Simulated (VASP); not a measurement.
# SiC: single point with PBE+D3(BJ)

The system is SiC, a slab with vacuum.

```
C Si
1.0
     3.09121    0.00000    0.00000
    -1.54561    2.67707    0.00000
     0.00000    0.00000   28.00000
C Si
1 1
Direct
  0.33333 0.66667 0.50000
  0.66667 0.33333 0.50000
```

The cell was built by a generator and needn't be a form met in nature.

```
Program             : VASP 6.6.1
Task                : single point
Functional          : PBE
Dispersion          : D3(BJ)
Potentials or basis : VASP PAW PBE potentials, release 64 (C, Si)
Cutoff              : 520 eV
k mesh              : 9 × 9 × 1
Occupations         : gaussian, width 0.02 eV
Spin                : no spin polarisation
```

```
Band gap on the k mesh     : 2.57 eV, direct
Dispersion energy per atom : -0.122 eV
```

Levels at points of the mesh, in eV from the valence-band top:
```
           k point  band 1  band 2  band 3  band 4  band 5  band 6  band 7  band 8
(0.00, 0.00, 0.00)  -13.70   -3.78   -1.33   -1.33    3.07    4.70    5.02    5.42
```

Wall time 40 s on 1 thread of AMD EPYC 9R45 (Zen 5) (shared host), peak memory 0.31 GiB.

PBE gaps usually lie below the measured ones, often by a third to a half.
